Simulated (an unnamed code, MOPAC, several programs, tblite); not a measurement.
## Many methods on one cell: LaSb (wurtzite)

Wurtzite LaSb (no longer in that coordination), relaxed with r2SCAN in the unnamed code, was computed with several methods. It is hexagonal, P6_3/mmc (No. 194); a = 5.555 Å, c = 6.501 Å in the conventional setting, 43.44 Å³ an atom. Around La lie 5 Sb at 3.21–3.25 Å; around Sb lie 5 La at 3.21–3.25 Å. Spin-unpolarised throughout. Whether this structure exists isn't addressed.

Space group P6_3/mmc (No. 194). a = 5.555 Å, b = 5.555 Å, c = 6.501 Å, α = 90.00°, β = 90.00°, γ = 120.00°
```json
{"atom": "La", "site": "2d", "symmetry": "-6m2", "x": "0.3333", "y": "0.6667", "z": "0.7500"}
{"atom": "Sb", "site": "2c", "symmetry": "-6m2", "x": "0.3333", "y": "0.6667", "z": "0.2500"}
```

Gaps and times are for a single point on this cell; volume and bulk modulus come from each method's own relaxation or energy curve at fixed shape, which is too stiff where a cell has free coordinates or axes. Times are rough, from shared hosts (Arm Neoverse V2), and each method has its own mesh and cell size. A double dagger marks a value from a curve with shape and coordinates held. PM7 (MOPAC) and PM6 (MOPAC): levels, charges or heat of formation failed a check of plausibility, so no values are given. PM6 (MOPAC), PM7 (MOPAC), GFN1-xTB (tblite), GFN2-xTB (tblite) treat a cluster of cells at its zone centre, which samples few k points: where these miss a band edge, the gap comes out too large for that reason alone. Gaps from k meshes are read at a limited set of points (mesh, symmetry points, PBE's band edges), so each method's own least gap may be somewhat smaller. xTB and the PM methods were fitted mostly to molecules, and can miss a solid's gap by electronvolts. d marks a direct gap, i an indirect one (no mark: not told apart), a dash a value that wasn't computed or didn't pass its checks.

```csv
method,kind,gap (eV),own volume (Å³/atom),bulk modulus (GPa),atoms computed,processor time
light PBE (260 eV and a coarse mesh),light plane-wave,overlap 0.03,–,–,4,2.2 s
GFN1-xTB (tblite),tight binding,0,–,–,32,–
GFN2-xTB (tblite),tight binding,3.87,–,–,32,–
PBE,semilocal,overlap 0.01,43.41,40‡,4,9.5 s
r2SCAN,semilocal,0.18 i,43.44,42‡,4,22 s
PM7 (MOPAC),semi-empirical,–,–,–,32,–
PM6 (MOPAC),semi-empirical,–,–,–,32,–
```

Against r2SCAN (0.18 eV) and with closed or daggered gaps left aside, the nearest gap at the points sampled is that of GFN1-xTB (tblite) (-0.18 eV) and the farthest that of GFN2-xTB (tblite) (+3.69 eV). r2SCAN is only a yardstick of convenience: semilocal gaps usually lie below measured ones, which GLLB-SC and hybrids aim to mend.

Runs without a result: PBE/single zeta (GPAW) (single point).

With PBE the bands overlap or touch, or nearly. Semilocal functionals can close a real gap, so this doesn't show a metal; small gaps of other methods may in turn close between the points read or with spin-orbit coupling, and the solid may be a semimetal.

No spin-orbit coupling is included; it can move band edges with weight on the heavy atoms by tenths of an eV.
